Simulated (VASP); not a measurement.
## HgSe (square AB sheet): electric field gradients with PBE

HgSe (square AB sheet), a slab with vacuum:

```xyz
2
Lattice="3.8552 0.0000 0.0000 0.0000 3.8552 0.0000 0.0000 0.0000 16.0000" Properties=species:S:1:pos:R:3 pbc="T T T"
Hg    0.0000    0.0000    8.0000
Se    1.9276    1.9276    8.0000
```

| Item | Value |
| --- | --- |
| Program | VASP 6.6.1 |
| Task | electric field gradients |
| Functional | PBE |
| Potentials or basis | VASP PAW PBE potentials, release 64 (Hg, Se) |
| Cutoff | 520 eV |
| k mesh | 9 × 9 × 1 |
| Occupations | fermi-dirac, width 0.03 eV |
| Spin | no spin polarisation |
| Dipole correction | yes |
| Further INCAR settings | ALGO = Normal; EDIFF = 1e-08; NBANDS = 16 |

```
Band gap on the k mesh : none (metal or under the smearing width)
```

Levels at points of the mesh, in eV from the Fermi level:
```
           k point  band 5  band 6  band 7  band 8  band 9  band 10  band 11  band 12  band 13  band 14
(0.00, 0.00, 0.00)   -6.21   -6.07   -2.02   -1.58   -1.58    -1.15     4.62     4.67     5.85     6.33
```

Electric field gradients, principal values (V/Å²):
```
atom       Vxx       Vyy       Vzz
1 Hg  -174.137  -174.137   348.274
2 Se   248.460   248.460  -496.920
```

Run time: 100 s on 1 thread of Intel(R) Xeon(R) Platinum 8259CL CPU @ 2.50GHz (Skylake/Cascade Lake), on a shared host, peak memory 0.34 GiB.

The run has no spin-orbit coupling, so splittings on Hg are missing.
